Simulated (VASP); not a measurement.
Here is a VASP 6.6.1 calculation.

Contents of INCAR:

```
PREC     = Accurate       # precision mode
ENCUT    = 520            # plane-wave cutoff, eV
EDIFF    = 1E-8           # SCF threshold, eV
ISMEAR   = 1              # smearing method
SIGMA    = 0.15           # smearing width, eV
LREAL    = F              # projectors in reciprocal space
LASPH    = T              # aspherical terms in the spheres
NELM     = 100            # most SCF steps
ALGO     = Fast           # electronic algorithm
ISIF     = 2              # what is computed and relaxed
LWAVE    = F              # write WAVECAR
LCHARG   = F              # write CHGCAR
GGA      = PE             # functional
LEFG     = T            
NBANDS   = 52             # bands
```

File KPOINTS:

```
regular mesh
0
Gamma
  5 5 5
```

POSCAR

```
ThSiO4
1.0
   -3.5740000000      3.5740000000      3.1545000000
    3.5740000000     -3.5740000000      3.1545000000
    3.5740000000      3.5740000000     -3.1545000000
Th Si O
2 2 8
Direct
    0.0000000000      0.0000000000      0.0000000000
    0.7500000000      0.2500000000      0.5000000000
    0.5000000000      0.5000000000      0.0000000000
    0.2500000000      0.7500000000      0.5000000000
    0.5111602687      0.3338346545      0.1773256142
    0.0838346545      0.4065090403      0.3226743858
    0.1565090403      0.3338346545      0.8226743858
    0.0838346545      0.7611602687      0.6773256142
    0.2388397313      0.9161653455      0.3226743858
    0.6661653455      0.4888397313      0.8226743858
    0.5934909597      0.9161653455      0.6773256142
    0.6661653455      0.8434909597      0.1773256142
```

Potentials or basis: VASP PAW PBE potentials, release 64 (Th, Si, O).

Run with:

```bash
$ cat potpaw_PBE.64/Th/POTCAR potpaw_PBE.64/Si/POTCAR potpaw_PBE.64/O/POTCAR > POTCAR
$ mpirun -np 1 vasp_std > vasp.out
```

Q: What does it give for the pressure?

A: 3.8 GPa.

Q: Predict the band gap on the k mesh.

A: 5.08 eV, indirect (least direct gap 5.13 eV).

Q: Estimate the largest force.

A: 0.041 eV/Å.

Stress tensor (GPa, compression positive):
```
3.41 0.00 0.00
0.00 3.41 0.00
0.00 0.00 4.70
```

Caveat: spin-orbit coupling is left out, which moves the levels of the heavy elements; an odd mesh through Γ misses points on the zone boundary, where band edges often lie.

The VASP run behind this (12 atoms in its input) needed 23 min (wall time) on one MPI rank of Intel Xeon Platinum 8488C (Sapphire Rapids). The host was shared with other jobs, which can slow a run.
